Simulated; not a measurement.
# LuTe in the rocksalt structure

The computed numbers are results of PBE, scalar-relativistic (no spin polarisation) in a plane-wave PAW code at 420 eV, Γ-centred 10×10×10 mesh, 0.05 eV Gaussian smearing. The datasets are the program's generated set soft_2.

```
Lu Te
1.0
     0.00000    3.02292    3.02292
     3.02292    0.00000    3.02292
     3.02292    3.02292    0.00000
Lu Te
1 1
Direct
  0.50000 0.50000 0.50000
  0.00000 0.00000 0.00000
```

The start was a prototype's sites filled with these elements; the Crystallography Open Database holds the compound in this structure.

The cell is relaxed to zero pressure at this level.

The cell has space group Fm-3m (read at 0.01 Å). In it the stress is 0.03, 0.03, 0.03, 0.00, 0.00, 0.00 GPa and the largest force component 0.000 eV/Å. Each change below starts from this cell, without further relaxation. Stress is in GPa, positive in compression, in the order xx, yy, zz, yz, xz, xy; energies are counted from the cell above and are free energies with the smearing's entropy, which match forces and stress in a metal.

Q: What happens when atom 2 (Te) is moved by 0.08 Å along y?

A: The energy changes by 17.5 meV per cell, and the force on it along the shift is -0.442 eV/Å (−F/u = 5.52 eV/Å²). Stress: -0.02, 0.66, -0.02, 0.00, 0.00, 0.00.
```
atom  Fx (eV/Å)      Fy     Fz
 Lu1      0.000   0.442  0.000
 Te2      0.000  -0.442  0.000
```
In a harmonic crystal the energy would rise by −½F·u = ½ × 5.52 × 0.08² eV = 17.7 meV, which matches.

Q: What happens when atom 1 (Lu) is moved by 0.05 Å along y?

A: The energy changes by 6.8 meV per cell, and the force on it along the shift is -0.274 eV/Å (−F/u = 5.47 eV/Å²). Stress: 0.01, 0.28, 0.01, 0.00, 0.00, 0.00.
| atom | Fx (eV/Å) | Fy | Fz |
| --- | --- | --- | --- |
| Lu1 | 0.000 | -0.274 | 0.000 |
| Te2 | 0.000 | 0.274 | 0.000 |
In a harmonic crystal the energy would rise by −½F·u = ½ × 5.47 × 0.05² eV = 6.8 meV, which matches.

Q: A single strain component, atoms carried along, gave the stress 3.66, 0.36, 0.36, 0.00, 0.00, 0.00. Which component, and about how large?

A: An engineering strain of -2 % in xx; the energy changes by 12.1 meV per cell.

Q: A single strain component, atoms carried along, gave the stress 1.70, 0.19, 0.19, 0.00, 0.00, 0.00. Which component, and about how large?

A: An engineering strain of -1 % in xx; the energy changes by 2.9 meV per cell.

Q: All atoms and the cell are disturbed at random:
```xyz
2
Lattice="0.0117 3.0380 2.9669 3.0079 0.0200 2.9586 3.0294 3.0512 -0.0015" Properties=species:S:1:pos:R:3 pbc="T T T"
Lu    3.0403    3.0762    3.0165
Te   -0.0157   -0.0216   -0.0545
```
Give the energy change, the stress and the forces.

A: 62.6 meV per cell; stress 0.86, -0.15, 4.99, -0.11, -0.12, -0.07 GPa.
```tsv
atom	Fx (eV/Å)	Fy	Fz
Lu1	-0.170	-0.208	-0.797
Te2	0.170	0.208	0.797
```

Q: All atoms and the cell are disturbed at random:
```xyz
2
Lattice="0.0673 2.9963 3.0124 3.0810 0.0344 3.0453 3.1052 3.0535 0.0102" Properties=species:S:1:pos:R:3 pbc="T T T"
Lu    3.1010    3.0057    2.9931
Te    0.0257    0.0364    0.0409
```
Give the energy change, the stress and the forces.

A: 43.5 meV per cell; stress -1.53, 1.18, 0.56, -0.10, -0.12, -0.07 GPa.
```
atom  Fx (eV/Å)      Fy      Fz
 Lu1      0.231   0.428   0.446
 Te2     -0.231  -0.428  -0.446
```

Scalar-relativistic only: spin–orbit splittings of the heavy atoms' levels are missing. The cell is a metal with an odd number of electrons, and spin polarisation wasn't tried. The relaxed cell is 4 % larger in volume than the cell of this structure in the Crystallography Open Database (26.48 Å³/atom, 1964).

The strain response is strongly directional: compression along a cube axis raises the stress mainly along that axis, with 3.66 GPa against 0.36 GPa across it. This fits the rocksalt geometry, where straight Lu–Te contacts along the axes take up the load through short-range repulsion. The same repulsion explains why shifting an atom along y produces compressive stress almost only in yy: the shortened contact stiffens more than the lengthened one softens. The near-equal force constants for Lu and Te are no sign of similar bonding, since in a two-atom cell both shifts probe the same relative motion, the zone-centre optical mode.

The metallic character follows from trivalent Lu, which gives two electrons to Te and leaves one in a conduction band of mainly 5d character, while the 4f shell is full. The oversized cell is in keeping with PBE's usual underbinding and probably makes the lattice somewhat too soft. The restoring forces support stability against the distortions tried, but not against modes that need a larger cell.

Timing: 7 timed runs behind this (PBE single point; inputs of 2 atoms) needed 2.4 to 21 s of wall time each (median 5.9 s), on 2 threads of Intel Xeon 6975P-C (Granite Rapids). Launch command: `dft run input.yaml --threads 2 --pin off --max-ram 3072MiB --backend cpu --events-out ev --progress --plain --runs-dir out`. The hosts were shared with other jobs. The program was a development build.
